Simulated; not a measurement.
Molecular dynamics on a 1×1×1 supercell (4 atoms) of AlBP2 (ordering on zincblende), relaxed with r2SCAN. Forces come from PBE in a plane-wave code: a Langevin thermostat at fixed volume, 1000 K, steps of 1.5 fs. Classical nuclei, no spin polarisation; a few dozen steps show the first response, not equilibrium. The structure comes from a prototype and may be hypothetical.

```yaml
crystal:
  lattice:
    - [1.7646833262, 1.0188403934, 5.9504098107]
    - [-1.7646833262, 1.0188403934, 5.9504098107]
    - [0.0, -2.0376807868, 5.9504098107]
  atoms:
    - { symbol: B, position: [0.9979405364, -0.0020594636, -0.0020594636] }
    - { symbol: Al, position: [0.4987257358, 0.4987257358, 0.4987257358] }
    - { symbol: P, position: [0.3659441995, 0.3659441995, 0.3659441995] }
    - { symbol: P, position: [0.8873895281, 0.8873895281, 0.8873895281] }
kpoints:
  mp_grid: { grid: [4, 4, 4] }
hamiltonian:
  xc: pbe
scf:
  occupations: { method: fermi_dirac, width: 0.086 }
md:
  ensemble: nvt_langevin
  temperature: 1000
  timestep: 1.5
  n_steps: 40
  initial_velocities: maxwell_boltzmann
  seed: 7486
```

Run as `dft run input.yaml --threads 4 --pin off --max-ram 3686MiB --backend cpu --events-out ev --progress --plain --runs-dir out`. Wall time 27 s on 4 threads of Arm Neoverse V1, with other jobs on the host, load about 0.8 per core; peak host memory 0.38 GiB.

```csv
step,t (fs),T (K),free energy F from step 0 (meV/atom),kinetic energy (meV/atom),largest force (eV/Å)
0,0,750,0.0,96.9,0.17
1,1.5,710,0.9,91.7,0.28
2,3,705,4.1,91.2,0.56
3,4.5,676,10.1,87.4,0.90
4,6,576,18.4,74.4,1.24
5,7.5,433,27.7,56.0,1.53
6,9,460,36.9,59.5,1.77
7,10.5,435,45.4,56.3,1.97
8,12,390,53.0,50.4,2.12
9,13.5,309,58.3,40.0,2.20
10,15,277,60.2,35.8,2.20
11,16.5,329,58.6,42.5,2.14
12,18,444,53.8,57.5,2.01
13,19.5,558,47.0,72.2,1.84
14,21,605,38.9,78.2,1.62
15,22.5,685,31.4,88.5,1.37
16,24,798,24.5,103.2,1.08
17,25.5,690,19.1,89.2,0.77
18,27,765,17.0,98.8,0.59
19,28.5,826,18.4,106.7,0.65
20,30,784,23.2,101.3,0.88
21,31.5,696,30.8,89.9,1.16
22,33,401,39.3,51.9,1.40
23,34.5,251,46.6,32.4,1.55
24,36,175,52.5,22.6,1.65
25,37.5,148,56.8,19.2,1.70
26,39,123,58.9,15.9,1.68
27,40.5,179,59.1,23.1,1.61
28,42,203,58.3,26.3,1.50
29,43.5,263,56.9,34.0,1.41
30,45,278,54.9,35.9,1.35
31,46.5,284,52.5,36.8,1.30
32,48,309,49.7,39.9,1.24
33,49.5,495,47.1,64.0,1.18
34,51,459,44.5,59.4,1.11
35,52.5,409,41.6,52.8,1.15
36,54,443,39.1,57.2,1.21
37,55.5,377,37.0,48.7,1.25
38,57,408,35.7,52.8,1.28
39,58.5,419,35.5,54.2,1.28
40,60,423,35.9,54.7,1.26
```

The temperature starts at 750 K, is lowest at step 26 (123 K, 39 fs) and ends at 423 K. The thermostat hasn't had time to restore it. The atoms start on their lattice sites with kinetic energy alone, so much of it first passes into potential energy. The first value is 3/4 of the setting, since velocities are drawn without the motion of the centre of mass and T is counted over all atoms. By the last step the atoms have moved 0.17 Å in the root mean square, the drift of the whole cell taken out, 0.18 Å at most.

Positions (Å) and forces (eV/Å) at step 40:
```
B    1.659   0.876   6.141     0.301   0.112  -0.797
Al   0.105   0.089   9.000    -0.153  -0.086   1.243
P   -0.098  -0.159   6.692    -0.024   0.195  -0.010
P    0.095   0.090  16.052    -0.124  -0.221  -0.436
```
